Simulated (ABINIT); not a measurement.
Runs of ABINIT 10.8.3 (patched build) on CrN. Symmetry: Pm-3m, No. 221, cubic system. Conventional cell: a = 2.606 Å, b = 2.606 Å, c = 2.606 Å, α = 90.00°, β = 90.00°, γ = 90.00°. Around Cr (site symmetry m-3m) lie 8 N at 2.26 Å. Around N (site symmetry m-3m) lie 8 Cr at 2.26 Å. The cell comes from a database or a generator and needn't be the stable form of this composition.

```tsv
task	level	potentials or basis	U	cell	k mesh	cutoff (eV)	double counting (usepawu)	fine-grid cutoff	occupation projector (dmatpuopt)	cutoff smearing ecutsm (Ha)	stop of the response cycle (tolvrs)	gap on the mesh (eV)	pressure (GPa)	moment (μB)
single point	LDA-Teter+U	JTH PAW LDA v2.0	Cr d U = 3.5 eV, J = 0.7 eV	cell relaxed	8 × 8 × 8	707	1	1306.15 eV	-	-	-	none	-0.2	0.97
phonons	LDA-Teter+U	JTH PAW LDA v2.0	Cr d U = 3.5 eV, J = 0.7 eV	cell relaxed at zero pressure by an earlier run	8 × 8 × 8, shifted	707	1	1306.15 eV	1	0.5	1e-09	-	0.0	1.05
relaxation of cell and atoms	LDA-Teter+U	JTH PAW LDA v2.0	Cr d U = 3.5 eV, J = 0.7 eV	relaxed	8 × 8 × 8	707	1	1306.15 eV	-	0.5	-	none	0.0	0.97
single point	PBEsol+U	unnamed-code PAW PBE default generated set, frozen core	Cr d U = 1 eV	as given	8 × 8 × 8	381	2	761.919 eV	-	-	-	none	-	(a)
```

Alike in all rows: spin collinear, ferromagnetic start; smearing fermi-dirac 0.05 eV.

Estimate the missing entries.

(a) 0.91.

Caveats: a cell with one magnetic atom can't hold antiferromagnetic order, which such compounds often take; the mesh is coarse for a metal's response (some runs); the PAW data sets were made with another functional, which shifts forces and pressure a little (some runs); the atomic spheres overlap (some runs).

A gap of «none» marks a metal or a gap under the smearing width.

Wall-clock times: LDA-Teter+U single point (2 atoms), 14 s; LDA-Teter+U phonon run, 54 s; PBEsol+U single point (2 atoms), 89 s; LDA-Teter+U cell relaxation (2 atoms), 2 min. They ran on one thread of AMD EPYC 9R45 (Zen 5) or Arm Neoverse V2. Launch command of the longest: `abinit run.abi > log 2>&1`. This isn't a like-for-like benchmark. The hosts were shared with other jobs, which can slow a run.
